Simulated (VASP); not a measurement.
# HPbO2: single point with PBE

HPbO2:

```
H Pb O
1.0
     3.92431    0.00000    0.00000
     0.00000    3.92431    0.00000
     0.00000    0.00000    5.81112
H Pb O
1 1 2
Direct
  0.50000 0.50000 0.50000
  0.00000 0.00000 0.00000
  0.00000 0.00000 0.38894
  0.00000 0.00000 0.61106
```

The cell was built by a generator and needn't be a form met in nature.

```
Program             : VASP 6.6.1
Task                : single point
Functional          : PBE
Potentials or basis : VASP PAW PBE potentials, release 64 (H, Pb_d, O)
Cutoff              : 520 eV
k mesh              : 12 × 12 × 8
Occupations         : gaussian, width 0.1 eV
Spin                : no spin polarisation
```

* Pressure: 0.3 GPa
* Largest force: 0.529 eV/Å
* Band gap on the k mesh: none (metal or under the smearing width)

Forces in eV/Å, atoms in the order of the input:
```
H    0.000  0.000  0.000
Pb   0.000  0.000  0.000
O    0.000  0.000 -0.529
O    0.000  0.000  0.529
```

Stress tensor (GPa, compression positive):
```
-0.11  0.00  0.00
 0.00 -0.11  0.00
 0.00  0.00  1.02
```

Levels at points of the mesh, in eV from the Fermi level:
```
           k point  band 9  band 10  band 11  band 12  band 13  band 14  band 15  band 16  band 17  band 18
(0.00, 0.00, 0.00)   -5.42    -5.42    -4.56    -0.51     0.08     0.08     2.18     3.71     3.71     7.00
(0.50, 0.00, 0.00)   -5.90    -5.38    -4.12    -0.95    -0.27     0.11     0.60     3.12     4.55     7.07
(0.50, 0.50, 0.00)   -5.71    -5.71    -3.65    -0.18    -0.18    -0.08     0.22     0.22     3.78     5.48
(0.00, 0.00, 0.50)   -7.42    -5.34    -5.34    -0.59    -0.28    -0.28     4.15     4.15     4.62     5.61
(0.50, 0.00, 0.50)   -6.71    -5.75    -5.30    -1.86    -0.20     0.23     0.87     4.95     5.19     7.96
(0.50, 0.50, 0.50)   -6.02    -5.59    -5.59    -1.27    -1.27    -0.01     1.37     1.37     4.69     7.04
```

Wall time 4.1 min on 1 thread of Intel(R) Xeon(R) Platinum 8488C (Sapphire Rapids), on a shared host, peak memory 0.39 GiB.

Caveat: an odd number of electrons without spin polarisation forces a metal; a magnetic or distorted state may lie lower. The run has no spin-orbit coupling, so splittings on Pb are missing.
